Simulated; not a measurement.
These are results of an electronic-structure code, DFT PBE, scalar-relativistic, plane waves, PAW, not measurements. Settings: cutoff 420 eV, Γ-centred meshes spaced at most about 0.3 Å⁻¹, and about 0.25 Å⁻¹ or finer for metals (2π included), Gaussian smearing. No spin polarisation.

Temperature and zero-point effects are left out.

Two forms of Si2P3 were relaxed alike.

A.

```yaml
crystal:
  lattice:
    - [-1.72709, 5.45188, 2.68064]
    - [1.72709, -5.45188, 2.68064]
    - [1.72709, 5.45188, -2.68064]
  atoms:
    - { symbol: Si, position: [0.84106, 0.00734, 0.83372] }
    - { symbol: Si, position: [0.17361, 0.00734, 0.16628] }
    - { symbol: P, position: [0.89401, 0.23754, 0.65646] }
    - { symbol: P, position: [0.58108, 0.23754, 0.34354] }
    - { symbol: P, position: [0.26025, 0.26025, 0.00000] }
```

B.

```yaml
crystal:
  lattice:
    - [3.51666, 0.00000, 0.00000]
    - [-1.75833, 3.04552, 0.00000]
    - [0.00000, 0.00000, 22.42156]
  atoms:
    - { symbol: Si, position: [0.66667, 0.33333, 0.87377] }
    - { symbol: Si, position: [0.33333, 0.66667, 0.12623] }
    - { symbol: Si, position: [0.33333, 0.66667, 0.02155] }
    - { symbol: Si, position: [0.66667, 0.33333, 0.97845] }
    - { symbol: P, position: [0.66667, 0.33333, 0.64246] }
    - { symbol: P, position: [0.33333, 0.66667, 0.58913] }
    - { symbol: P, position: [0.33333, 0.66667, 0.35754] }
    - { symbol: P, position: [0.66667, 0.33333, 0.41087] }
    - { symbol: P, position: [0.00000, 0.00000, 0.82832] }
    - { symbol: P, position: [0.00000, 0.00000, 0.17168] }
```

Task: Which would you expect to be lower, and how large is the difference?

Result: A is lower, by 31 meV/atom. A has space group Imm2 (No. 44), 20.2 Å³/atom and no gap on its mesh; B has space group P-3m1 (No. 164), 24.0 Å³/atom and a gap of 0.15 eV. Counting P atoms around Si (those within 1.25 times the shortest such distance or 1.15 times the sum of covalent radii; a plus sign parts nearer from farther groups; the shortest distance is added where it is long for a bond; a slash parts the counts of unlike sites), A has Si 4 and B has Si 3/3+3 from 3.9 Å. B holds Si–Si nets (shortest 2.25 Å) and P–P nets (shortest 2.36 Å); in A the shortest Si–Si distance is 3.45 Å and the shortest P–P distance is 3.41 Å. In A, Si has 4 P at 2.26–2.29 Å; around P on a site of symmetry m lie 3 Si at 2.26–2.29 Å; around P on a site of symmetry mm2 lie 2 Si at 2.26 Å. In B, Si on its first site has 3 P at 2.27 Å and 1 Si at 2.35 Å; around Si on its second site lie 4 Si at 2.25–2.35 Å; around P on its first site lie 3 P at 2.36 Å; 2 more sites not described. Both come from invented guesses. The lowest form computed isn't among them: it has space group P-3m1 (No. 164), 24.2 Å³/atom and lies 106 meV/atom below the best shown.

No dispersion correction is applied, so the spacing and binding between layers, chains or molecules are poorly described (P-3m1), and this can change margins and order among such cells. Kohn–Sham gaps at this level usually fall short of measured ones. In Imm2 an odd number of electrons in the primitive cell allows no gap without spin; a larger cell or a magnetic state could open one. Cells relaxed within their symmetry can be saddle points. Some types were kept out of the candidates beforehand, so the set may lack a known form.
